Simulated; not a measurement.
Computed with an electronic-structure code, DFT PBE, scalar-relativistic, plane waves, PAW. Cutoff 420 eV, Γ-centred meshes of about 0.25 Å⁻¹ or finer for metals and 0.3 Å⁻¹ for insulators (2π included), Gaussian smearing. No spin polarisation.

Temperature and zero-point effects are left out.

Two forms of Ru2Pt were relaxed alike.

A.

```
CELL_PARAMETERS angstrom
-1.36366 1.91199 4.13820
1.36366 -1.91199 4.13820
1.36366 1.91199 -4.13820
ATOMIC_POSITIONS crystal
Ru 0.67582 0.67582 0.00000
Ru 0.32418 0.32418 0.00000
Pt 0.00000 0.00000 0.00000
```

B.

```
CELL_PARAMETERS angstrom
2.75107 0.00000 0.00000
-1.37553 2.38249 0.00000
0.00000 0.00000 13.22017
ATOMIC_POSITIONS crystal
Ru 0.33333 0.66667 0.92322
Ru 0.66667 0.33333 0.42322
Ru 0.33333 0.66667 0.57678
Ru 0.66667 0.33333 0.07678
Pt 0.66667 0.33333 0.75000
Pt 0.33333 0.66667 0.25000
```

Problem. Which form is favoured at zero pressure, and by what margin per atom?

Solution. A is lower, by 12 meV/atom. A has Ru and Pt ordered on fcc sites, space group Immm (No. 71), 14.4 Å³/atom and no gap on its mesh; B has Ru and Pt ordered on hcp sites, space group P6_3/mmc (No. 194), 14.4 Å³/atom and no gap. In A, Ru has 6 Ru at 2.65–2.73 Å, 5 Pt at 2.68–2.76 Å and 1 Ru at 2.91 Å; Pt is surrounded by 10 Ru at 2.68–2.76 Å and 2 Pt at 2.73 Å. In B, Ru is surrounded by 3 Ru at 2.58 Å, 6 Ru at 2.75 Å and 3 Pt at 2.79 Å; Pt is surrounded by 6 Pt at 2.75 Å and 6 Ru at 2.79 Å. Both come from trial cells of a structure search, whose lowest cell (I4/mmm, 14.4 Å³/atom) lies 24 meV/atom below the lower of the two.

For metals, differences of a few meV/atom aren't resolved. Spin–orbit coupling, which can matter for Pt, is left out. Trial moments fell under 0.15 μB along the way in Immm and P6_3/mmc; another start might hold them. With atoms moved at random, A and B came back. Some candidate types were left out of the draw beforehand, so a known form may be missing.

Wall time of the runs with 3 to 6 atoms in the input, where recorded: PBE single point (2 runs), 4.8 to 7.3 s each; PBE cell relaxation (3 runs), 17 to 54 s each. They ran on one thread of AMD EPYC 9R45 (Zen 5). Launch command: `dft run input.yaml --threads 1 --pin off --max-ram 2560MiB --backend cpu --events-out ev --progress --plain --runs-dir out`. Each time covers all that its run computed. The hosts were shared, and the program was a development build.
